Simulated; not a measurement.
# Energy ranking of SbBr structures

The calculation used DFT PBE, scalar-relativistic, plane waves, PAW. All cells share a 420 eV cutoff and Γ-centred k meshes spaced at most about 0.3 Å⁻¹ (about 0.25 or finer for metals, 2π included). No spin polarisation.

Energies over the elements count from the elements' standard structures at the same level, with no fitted energy shifts. The references include crystalline Br.

All energies are static (0 K, no zero-point motion). The comparison covers the computed candidates alone. For metals, differences of a few meV/atom aren't resolved. No dispersion correction is applied, so the spacing and binding between layers, chains or molecules are poorly described (P6/mmm), and this can change margins and order among such cells. These runs have no spin–orbit coupling, which can matter for Sb. The reference form of Br is held partly by dispersion forces, which this level lacks.

Invented guesses were relaxed alike, and ends that match in structure were merged. ΔE counts from the first row. Coordination counts Br atoms around Sb (those within 1.25 times the shortest such distance or 1.15 times the sum of covalent radii, 1.27 where that leaves under three; a plus sign parts nearer from farther groups; the shortest distance is added where it exceeds 1.18 times the sum of covalent radii). The ends were matched against large subsets of the Crystallography Open Database and the Materials Project, so a missing match doesn't prove that a structure is unreported.

```csv
#,reached from,type and space group,atoms,Å³/atom,coordination,ΔE (meV/atom),gap on mesh (eV),in databases
1,random cell,P6/mmm (No. 191),2,30.2,Sb 2,0,0.00,no match
2,NbN type (P6_3/mmc),P6_3/mmc (No. 194),4,26.9,Sb 6 from 3.2 Å,162,0.00,no match
3,litharge type (P4/nmm),P4/nmm (No. 129),4,27.5,Sb 4+4 from 3.2 Å,286,0.00,no match
4,CuAu (L1_0) type (P4/mmm),P4/mmm (No. 123),2,26.9,Sb 8 from 3.4 Å,291,0.00,no match
5,random cell,"caesium chloride, Pm-3m (No. 221)",2,27.0,Sb 8 from 3.3 Å,397,0.00,no match
6,YS type (Fm-3m),"rock salt, Fm-3m (No. 225)",2,31.5,Sb 6 from 3.2 Å,472,0.00,no match
7,AlAs type (F-43m),"zinc blende, F-43m (No. 216)",2,43.9,Sb 4,709,0.00,no match
```

The lowest: Space group P6/mmm (No. 191), hexagonal, a = 3.543 Å, c = 5.548 Å. Around Sb lie 2 Br at 2.77 Å; Br has 2 Sb at 2.77 Å. Its energy over the elements is −0.10 eV/atom. It lies below the elements, which doesn't yet make it stable against other compounds or structures. An observed structure of this formula, if there is one, may be missing.

```
CELL_PARAMETERS angstrom
3.54272 0.00000 0.00000
-1.77136 3.06809 0.00000
0.00000 0.00000 5.54821
ATOMIC_POSITIONS crystal
Sb 0.00000 0.00000 0.00000
Br 0.00000 0.00000 0.50000
```

The second: Space group P6_3/mmc (No. 194), hexagonal, a = 3.525 Å, c = 9.982 Å. Sb has 6 Br at 3.22 Å and 6 Sb at 3.53 Å; Br has 6 Sb at 3.22 Å and 6 Br at 3.53 Å. Counting Br atoms around Sb, the first has Sb 2 and the second has Sb 6 from 3.2 Å. Cells relaxed within their symmetry can be saddle points. Some candidate types were left out of the draw beforehand, so a known form may be missing.
